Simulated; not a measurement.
An ordered 8-atom cell of Ga2SbAs on the zincblende lattice (R3m) at its r2SCAN geometry, run in a plane-wave code at 2 levels of theory. No spin polarisation and no zero-point or thermal motion; the cell was built from a prototype and may be hypothetical.

The r2SCAN input:
```yaml
crystal:
  lattice:
    - [2.0903844706, 1.2068840368, 13.6309614891]
    - [-2.0903844706, 1.2068840368, 13.6309614891]
    - [0.0, -2.4137680736, 13.6309614891]
  atoms:
    - { symbol: As, position: [0.0022417398, 0.0022417398, 0.0022417398] }
    - { symbol: As, position: [0.7476084661, 0.7476084661, 0.7476084661] }
    - { symbol: Sb, position: [0.4977360851, 0.4977360851, 0.4977360851] }
    - { symbol: Sb, position: [0.2522321384, 0.2522321384, 0.2522321384] }
    - { symbol: Ga, position: [0.6873908864, 0.6873908864, 0.6873908864] }
    - { symbol: Ga, position: [0.4328146949, 0.4328146949, 0.4328146949] }
    - { symbol: Ga, position: [0.1877176427, 0.1877176427, 0.1877176427] }
    - { symbol: Ga, position: [0.9422583467, 0.9422583467, 0.9422583467] }
kpoints:
  mp_grid: { grid: [8, 8, 8] }
  band_path:
    path:
      - [0.0, 0.0, 0.0]
      - [-0.5, -0.5, -0.5]
      - [-0.5, -0.1718928765, -0.8281071235]
      - [-0.1718928765, 0.1718928765, -0.5]
      - [0.0, 0.0, -0.5]
      - [0.0, 0.3359464383, -0.3359464383]
      - [-0.3359464383, 0.0, -0.6640535617]
      - [-0.5, 0.0, -0.5]
      - [-0.15, -0.15, -0.15]
      - [-0.3, -0.3, -0.3]
      - [0.25, 0.25, 0.25]
    npoints: 1
hamiltonian:
  xc: r2scan
scf:
  occupations: { method: fermi_dirac, width: 0.02 }
  n_extra_bands: 6
output:
  forces: true
  stress: true
  eigenvalues: true
```

Main results, then, where recorded, the levels near the gap in eV from the Fermi energy (columns number the bands from 0), one row a point of the path (Γ, T, H₂, H₀, L, S₀, S₂, F, Γ–T (0.30), Γ–T (0.60), Γ–T (0.50)):
```
Crystal: 8 atoms, lattice volume = 206.333 Å³
Symmetry: 6 space group operations
Space group: R3m (ITA 160)
```
```
Basis set: ecut = 500 eV, 5293 PW (Γ), FFT grids on a1−a3, a2−a3, a3
Bands: 62, of which v1, the nominal top of the filled ones, is band 56 counted from 1 (55 counted from 0)
k-points: 65 of 512 (time reversal used)
Free energy (F): -37890.930308 eV
Internal energy: -37890.929986 eV  (E = F + TS)
E sigma→0 (E₀):  -37890.930147 eV
Entropy (-TS):   -0.000322 eV (-0.040 meV/atom)
Fermi energy:    7.927093 eV
--- Forces (eV/Å), atoms counted from 1 ---
  atom   1  As      0.00000      0.00000    -0.00265
  atom   2  As      0.00000      0.00000    -0.00316
  atom   3  Sb      0.00000      0.00000    -0.00785
  atom   4  Sb      0.00000      0.00000    -0.00045
  atom   5  Ga      0.00000      0.00000      0.00056
  atom   6  Ga      0.00000      0.00000      0.01243
  atom   7  Ga      0.00000      0.00000      0.00430
  atom   8  Ga      0.00000      0.00000    -0.00319
--- Stress (GPa, compression-positive) ---
       -0.070678       0.000000       0.000000
        0.000000      -0.070678       0.000000
        0.000000       0.000000       0.044993
  P = ⅓ Tr σ = -0.0321 GPa (-0.321 kbar)
```
```tsv
band_52	band_53	band_54	band_55	band_56	band_57	band_58
-0.695	-0.441	-0.181	-0.027	-0.027	0.131	1.579
-0.597	-0.597	-0.108	-0.108	0.122	0.488	1.576
-2.755	-2.647	-2.467	-2.321	1.987	2.004	2.708
-2.755	-2.647	-2.467	-2.321	1.987	2.004	2.708
-2.596	-2.496	-1.931	-1.530	1.110	1.380	1.678
-2.797	-2.596	-2.511	-2.283	1.844	2.342	2.357
-2.797	-2.596	-2.511	-2.283	1.844	2.342	2.357
-2.498	-2.218	-1.526	-1.379	0.594	1.106	1.214
-0.676	-0.676	-0.042	-0.042	0.087	0.169	1.559
-0.633	-0.633	-0.077	-0.077	0.119	0.384	1.562
-0.648	-0.648	-0.065	-0.065	0.117	0.321	1.558
```

With r2SCAN the gap closes, the bands meeting at Γ.

HSE06. Against the first input these blocks differ (the band path and keys that only write files left aside):
```yaml
kpoints:
  mp_grid: { grid: [4, 4, 4] }
hamiltonian:
  xc: hse06
```

```
Basis set: ecut = 420 eV, 3951 PW (Γ), FFT grids on a1−a3, a2−a3, a3
Bands: 62, of which v1, the nominal top of the filled ones, is band 56 counted from 1 (55 counted from 0)
k-points: 13 of 64 (time reversal used)
Exchange kernel: α = 0.2500, screened, ω = 0.2079 Å⁻¹, Wigner–Seitz truncation, v(0) = 1039.0432 eV·Å³, q-mesh 4×4×4
hybrid outer 1: dexx = +5.402e-2 eV, tail = 3.11e-4 eV
hybrid outer 2: dexx = +7.560e-6 eV, tail = 1.46e-7 eV, Δε = 4.51e-3 eV, ΔF = 7.98e-3 eV/Å
hybrid outer 3: dexx = +6.012e-9 eV, tail = 1.66e-9 eV, Δε = 1.01e-4 eV, ΔF = 2.05e-4 eV/Å
Free energy (F): -37827.958604 eV
Internal energy: -37827.958529 eV  (E = F + TS)
E sigma→0 (E₀):  -37827.958567 eV
Entropy (-TS):   -0.000075 eV (-0.009 meV/atom)
Fermi energy:    7.858628 eV
--- Forces (eV/Å), atoms counted from 1 ---
  atom   1  As      0.00000      0.00000      0.02093
  atom   2  As      0.00000      0.00000      0.00737
  atom   3  Sb      0.00000      0.00000    -0.00539
  atom   4  Sb      0.00000      0.00000      0.00741
  atom   5  Ga      0.00000      0.00000    -0.01351
  atom   6  Ga      0.00000      0.00000      0.03196
  atom   7  Ga      0.00000      0.00000    -0.00788
  atom   8  Ga      0.00000      0.00000    -0.04089
--- Stress (GPa, compression-positive) ---
        0.722173       0.000000       0.000000
        0.000000       0.722173       0.000000
        0.000000       0.000000      -0.120338
  P = ⅓ Tr σ = 0.4413 GPa (4.413 kbar)
```
```tsv
band_52	band_53	band_54	band_55	band_56	band_57	band_58
-0.799	-0.470	-0.113	-0.113	0.093	0.430	1.905
-0.695	-0.695	-0.194	-0.194	0.417	0.784	1.887
-2.935	-2.812	-2.618	-2.456	2.263	2.286	3.036
-2.935	-2.812	-2.618	-2.456	2.263	2.286	3.036
-2.746	-2.623	-2.073	-1.663	1.379	1.673	1.953
-2.977	-2.765	-2.658	-2.418	2.116	2.640	2.655
-2.977	-2.765	-2.658	-2.418	2.116	2.640	2.655
-2.667	-2.384	-1.628	-1.503	0.879	1.372	1.444
-0.778	-0.778	-0.128	-0.128	0.340	0.453	1.874
-0.733	-0.733	-0.163	-0.163	0.412	0.659	1.872
-0.749	-0.749	-0.151	-0.151	0.408	0.588	1.869
```

HSE06 gives a direct gap of 0.21 eV at Γ. With the atoms held, the mean pressure is +0.4 GPa (compression positive). (The program warns that its thresholds are loose for a hybrid's stress.)

The hybrids run on coarser meshes, which limits their stresses and small splittings of levels.

Totals of different functionals can't be compared.

Spin-orbit coupling is left out, which matters wherever the heavy atoms make up the band edges.

Time and hardware: 5 timed runs behind this (inputs of 8 atoms) needed 34 s to 6.7 min of wall time each (median 50 s), on 4 threads of Arm Neoverse V2. Of these: r2SCAN single point, 50 s; r2SCAN relaxation, 2 min; HSE06 single point, 6.7 min. Launch command: `dft run input.yaml --threads 4 --pin off --max-ram 6451MiB --backend cpu --events-out ev --progress --plain --runs-dir out`. This isn't a like-for-like benchmark. The hosts were shared with other jobs. The program was a development build.
